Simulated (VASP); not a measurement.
Set up this calculation in VASP 6.6.1, as the native input.

- Task: single point
- Functional: PBE
- Potentials or basis: VASP PAW PBE potentials, release 64 (B, N)
- Cutoff: 520 eV
- k mesh: 2 × 2 × 1
- Occupations: gaussian, width 0.05 eV
- Spin: collinear spin, typed start
- Starting moments: [0.0, 0.0, 0.0, 0.0, 0.0, 0.0, 0.0, 0.0, 0.0, 1.0, 0.0, 0.0, 0.0, 0.0, 0.0, 0.0, 0.0, 0.0, 0.0] μB
- Dipole correction: no
- Further INCAR settings: LREAL = Auto; ALGO = Normal; EDIFF = 1e-06; NBANDS = 56

The structure of B10N9 lies in POSCAR:

```
B10N9
1.0
    7.5300000000      0.0000000000      0.0000000000
   -3.7650000000      6.5211710000      0.0000000000
    0.0000000000      0.0000000000     11.0000000000
B N
10 9
Direct
   -0.0032769795      0.0048217224      0.0846485724
   -0.0032962736      0.3378734764      0.0846988337
   -0.0033574444      0.6713083377      0.0804221848
    0.3274336304      0.0038884223      0.0870781568
    0.3195618366      0.3327563178      0.1196575069
    0.3274440213      0.6695189313      0.0871796933
    0.6632979239      0.0046411728      0.0878055648
    0.6669449878      0.3358068307      0.0891029659
    0.6669613944      0.6771431281      0.0890128472
    0.4868012799      0.4161281526      0.2479158031
    0.2160815491      0.1125216055      0.0909013917
    0.2160809365      0.4495294910      0.0909806180
    0.2181583518      0.7820545919      0.0810640267
    0.5515592333      0.1156535571      0.0894791606
    0.5570189867      0.4514898379      0.1058515606
    0.5515613639      0.7818826974      0.0894808807
    0.8843020614      0.1151422501      0.0865803256
    0.8853514904      0.4489114657      0.0799973425
    0.8853579501      0.7824332113      0.0799608646
```

The cell was built by a generator and needn't be a form met in nature.

One way to write it, as run:

INCAR

```
SYSTEM = B10N9
PREC = Accurate
ENCUT = 520
EDIFF = 1E-6
ISMEAR = 0
SIGMA = 0.05
LREAL = Auto
LASPH = .True.
NELM = 150
ALGO = Normal
ISIF = 2
LWAVE = .False.
LCHARG = .True.
ISPIN = 2
MAGMOM = 0 0 0 0 0 0 0 0 0 1 0 0 0 0 0 0 0 0 0
LORBIT = 11
GGA = PE
LELF = .True.
LVHAR = .True.
NBANDS = 56
```

KPOINTS

```
Automatic mesh
0
Gamma
  2 2 1
  0 0 0
```

Potentials or basis: VASP PAW PBE potentials, release 64 (B, N).

The run is started by

```console
$ cat potpaw_PBE.64/B/POTCAR potpaw_PBE.64/N/POTCAR > POTCAR
$ mpirun -np 1 vasp_std > vasp.out
```

Results of the run:

```
Largest force                                         : 0.014 eV/Å
Band gap on the k mesh                                : 1.15 eV, indirect (least direct gap 1.20 eV)
Net moment                                            : 1.00 μB per cell
Site moments                                          : B +0.01, +0.00, +0.13, +0.30; N +0.02, +0.00, +0.01, +0.03 μB
Valence electrons inside the program's atomic spheres : B 2.17, 2.16, 2.11, 1.61; N 4.02, 4.01, 3.99
```

Caveat: the k mesh is coarse (spacing up to 0.48 Å⁻¹), so the values aren't converged.

Run time: 6.8 min on 1 thread of Intel(R) Xeon(R) 6975P-C (Granite Rapids), on a shared host, peak memory 0.81 GiB.
